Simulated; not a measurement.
YIn3N4 as one 8-atom ordering (Pm) on the wurtzite lattice, relaxed with r2SCAN. Space group Pm (No. 6), monoclinic; a = 5.716 Å, b = 3.623 Å, c = 6.263 Å, β = 90.1° in the conventional setting, 16.21 Å³ an atom. In has 4 N at 2.17–2.19 Å; In has 4 N at 2.16–2.19 Å; In has 4 N at 2.14–2.19 Å; Y has 4 N at 2.21–2.29 Å; N has 3 In at 2.17 Å and 1 Y at 2.25 Å; N has 2 In at 2.14–2.16 Å and 2 Y at 2.21 Å; N has 4 In at 2.19 Å; N has 3 In at 2.19 Å and 1 Y at 2.29 Å.

The questions ask for values computed with a PAW code on this geometry. The calculation is non-magnetic, and the structure need not be a phase that has been made.

Given (4×8×4 mesh): PBE gives a direct gap of 0.51 eV at Γ.

Q: Estimate the gap with PBE+SOC on 4×8×4.

A: With PBE+SOC the gap is 0.52 eV and direct, at Γ. The gap differs by +0.01 eV from PBE's.

Q: Estimate the gap with r2SCAN on 4×8×4.

A: r2SCAN gives a direct gap of 0.79 eV at Γ. The gap differs by +0.28 eV from PBE's.

Q: What do these levels agree on?

A: For gaps to 0.1 eV, spin-orbit coupling (up to 0.01 eV here) can be left out. All these functionals give a gap of the same kind, direct.

Only the levels marked +SOC include spin-orbit coupling.

Run but not listed, since they were read on a mesh alone, on too coarse a mesh, or into states of the vacuum: HSE06, PBE0.

Time and hardware: 5 timed runs behind this (inputs of 8 atoms) took 6.4 to 26 s of wall time each (median 20 s), on 4 threads of Intel Xeon 6975P-C (Granite Rapids). For example: PBE band structure, 6.4 s; r2SCAN single point, 8 s; PBE relaxation, 20 s; r2SCAN relaxation, 26 s. The times give a sense of scale, and aren't a controlled comparison. The hosts were shared, and the program was a development build.
